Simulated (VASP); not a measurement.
# Re: self-consistent run

Re, P-3m1 (no. 164), 2 atoms in the cell. PBE; PAW potentials Re (PBE set).

The cell is changed on purpose: last atom moved by 0.05 Å along z, cell strained by -1.0% along z.

What the run is for: energy.

## Input

INCAR:
```
SYSTEM = Re
  GGA = PE
  ISMEAR = 1
  SIGMA = 0.05
  LWAVE = .FALSE.
  LCHARG = .FALSE.
  ISIF = 2
  PREC = Accurate
  LASPH = .TRUE.
  LREAL = .FALSE.
  ALGO = Normal
  EDIFF = 1E-8
  NELM = 120
  GGA_COMPAT = .FALSE.
  ENCUT = 590
  NBANDS = 27
  ADDGRID = .FALSE.
```

KPOINTS:
```
Automatic mesh
0
Gamma
  22 22 12
  0 0 0
```

POSCAR:
```
Re
1.0
    2.7608000000      0.0000000000      0.0000000000
   -1.3804000000      2.3909229348      0.0000000000
    0.0000000000      0.0000000000      4.4136180000
Re
2
Direct
    0.6666666700      0.3333333300      0.7500000000
    0.3333333300      0.6666666700      0.2612152900
```

Commands:
```
cat potpaw_PBE.64/Re/POTCAR > POTCAR
mpirun -np 1 vasp_std > vasp.out
```

## Result

- Pressure (GPa): 10.21
- Gap on the mesh (eV): 0.000
- Fermi level (eV): 7.976

The largest force is 0.190 eV/A.

VASP 6.6.1 took 286 s on 1 core (Intel Xeon 6975P-C (Granite Rapids)), a shared host.
